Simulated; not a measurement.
# An added Cs started as a split pair with a Pb atom in cubic perovskite CsPbBr3, 41 atoms, charge +1

All numbers come from an electronic-structure code (PAW, plane waves, no spin–orbit coupling) at the single k point (¼, ¼, ¼) without its symmetry partners. The atoms were relaxed with PBEsol in a fixed cell; other functionals are single points on those atoms unless said otherwise. The valence top and gap of the host come from its small cell on a dense mesh, with the band extrema sought between the mesh points, lined up by the mean potential, PBEsol gap 1.44 eV, HSE06 gap 2.14 eV, r²SCAN gap 1.91 eV. The charge correction uses an assumed dielectric constant of 20.

Cell: a = 11.763 Å, b = 11.763 Å, c = 11.763 Å, α = 90.00°, β = 90.00°, γ = 90.00°.

Nearest atoms after relaxation, from the placed atom (for vacancies from the middle of the vacant sites): Br at 3.34 Å, Br at 3.35 Å, Br at 3.40 Å, Br at 3.43 Å, Br at 3.51 Å.

Chemical potentials μ are those of reference phases of the elements at zero temperature by the same functional (the usual solids, diamond for C, grey Sn, and the molecules H2, N2, O2, F2, Cl2, Br2 and S8).

```tsv
functional	E(defect) − E(host) − Σ nμ + q·E_VBM (eV)	monopole (eV)	alignment (eV)	formation energy at E_F = VBM (eV)	moment (μB)	wall time, shared host
PBEsol	-2.47	0.09	-0.11	-2.49	0 (no spin)	110 s on NVIDIA H100 (relaxation)
HSE06	-2.35	0.09	-0.11	-2.37	0 (no spin)	66 s on NVIDIA H100
r²SCAN	-2.43	0.09	-0.11	-2.45	0 (no spin)	22 s on NVIDIA H100
```

Task: How does the monopole term follow by hand for this cubic cell?

Result: q²·α·e²/(4πε₀)/(2εL) with the Madelung constant α = 2.837 and e²/4πε₀ = 14.40 eV·Å: 1 × 2.837 × 14.40 / (2 × 20 × 11.763) = 0.09 eV.

All elements are taken at their own reference at once; growth conditions shift these energies, within the limits that competing phases set.

The ideal cubic host may itself distort, and that gain is in these energies.

One k point and a cell of this size can leave errors of several tenths of an eV in such numbers.
